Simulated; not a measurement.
Method: DFT PBE, scalar-relativistic, plane waves, PAW. All cells share a 420 eV cutoff and Γ-centred k meshes spaced about 0.3 Å⁻¹ or finer (0.25 for metals, 2π included). No spin polarisation.

These are static total energies at zero pressure.

Two forms of InBiSe₄ were relaxed alike.

A. Space group P-3m1 (No. 164), trigonal, a = 4.139 Å, c = 10.621 Å. In is surrounded by 6 Se at 2.81 Å; Bi has 6 Se at 2.94 Å; Se on its first site is surrounded by 3 In at 2.81 Å and 3 Se at 3.19 Å; around Se on its second site lie 3 Bi at 2.94 Å and 3 Se at 3.19 Å.

B. Space group I-4 (No. 82), tetragonal, a = 5.954 Å, c = 11.137 Å. In has 4 Se at 2.64 Å; Bi is surrounded by 4 Se at 2.67 Å; Se is surrounded by 1 In at 2.64 Å and 1 Bi at 2.67 Å.

Question: Which form is favoured at zero pressure, and by what margin per atom?

Answer: A is lower, by 72 meV/atom. A has space group P-3m1 (No. 164), 26.3 Å³/atom and no gap on its mesh; B has space group I-4 (No. 82), 32.9 Å³/atom and a gap of 0.19 eV. Counting Se atoms around Bi and In (those within 1.25 times the shortest such distance or 1.15 times the sum of covalent radii, 1.27 where that leaves under three), A has In 6, Bi 6 and B has In 4, Bi 4. Both come from trial cells of a structure search, whose lowest cell (P2/m, 30.0 Å³/atom) lies 63 meV/atom below the lower of the two.

Weakly bound directions are ill-defined at this level, which has no dispersion term (P-3m1), and this can change margins and order among such cells. These runs have no spin–orbit coupling, which can matter for Bi. Kohn–Sham gaps at this level usually fall short of measured ones. The missing spin–orbit coupling can work the other way here. Small gaps are read on the mesh alone, and bands can cross between its points. Cells relaxed within their symmetry can be saddle points. Some structure types and database cells were kept out of the candidates from the start, so a known form may be missing.

Run times: 3 of the runs behind this (PBE cell relaxation; inputs of 6 atoms) took 97 s to 12 min of wall time each, on one thread of Intel Xeon Platinum 8259CL (Skylake/Cascade Lake). Launch command: `dft run input.yaml --threads 1 --pin off --max-ram 2560MiB --backend cpu --events-out ev --progress --plain --runs-dir out`. The hosts were shared, and the program was a development build.
